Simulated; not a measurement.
The cell below belongs to a search over invented structures; it isn't taken from experiment.

Input and command of a plane-wave DFT calculation:

```yaml
crystal:
  lattice:
    - [5.9712693575, -3.4450323786, 0.0]
    - [5.9712693575, 3.4450323786, 0.0]
    - [0.0, 0.0, 6.5274589012]
  atoms:
    - { symbol: Zn, position: [0.1663061831, 0.512153967, 0.9996459111] }
    - { symbol: Zn, position: [0.8445005595, 0.1554994405, 0.0165594138] }
    - { symbol: Zn, position: [0.487846033, 0.8336938169, 0.9996459111] }
    - { symbol: Zn, position: [0.512153967, 0.1663061831, 0.4996459111] }
    - { symbol: Zn, position: [0.1554994405, 0.8445005595, 0.5165594138] }
    - { symbol: Zn, position: [0.8336938169, 0.487846033, 0.4996459111] }
    - { symbol: Se, position: [0.1667936607, 0.5034356455, 0.3795046622] }
    - { symbol: Se, position: [0.4965643545, 0.8332063393, 0.3795046622] }
    - { symbol: Se, position: [0.5034356455, 0.1667936607, 0.8795046622] }
    - { symbol: Se, position: [0.8332063393, 0.4965643545, 0.8795046622] }
    - { symbol: S, position: [0.8374606517, 0.1625393483, 0.3801394096] }
    - { symbol: S, position: [0.1625393483, 0.8374606517, 0.8801394096] }
basis:
  ecutwfc: 420
kpoints:
  mp_grid: { grid: [6, 6, 4] }
hamiltonian:
  xc: pbe
scf:
  occupations: { method: gaussian, width: 0.02 }
output:
  forces: true
  stress: true
  eigenvalues: true
  write_density: true
  write_potential: true
  elf: true
  volumetric_format: npy
relax:
  adjacent_minimum: "off"
  f_tol: 0.01
  max_steps: 80
  cell: { stress_tol: 0.05 }
```

```bash
dft run input.yaml --threads 4 --pin off --max-ram 8192MiB --backend cpu --events-out ev --progress --plain --runs-dir out
```

Processor: Intel(R) Xeon(R) Processor @ 2.50GHz (Skylake/Cascade Lake), 4 threads, on a host shared with other jobs.

Question: Estimate time, memory and problem size.

Answer: About 3.6 min, peak memory 1.2 GiB. It solves 89 bands at 39 k points (after reduction by symmetry) with about 5253 plane waves (on the last cell), in 13 SCF iterations over 2 ionic steps.
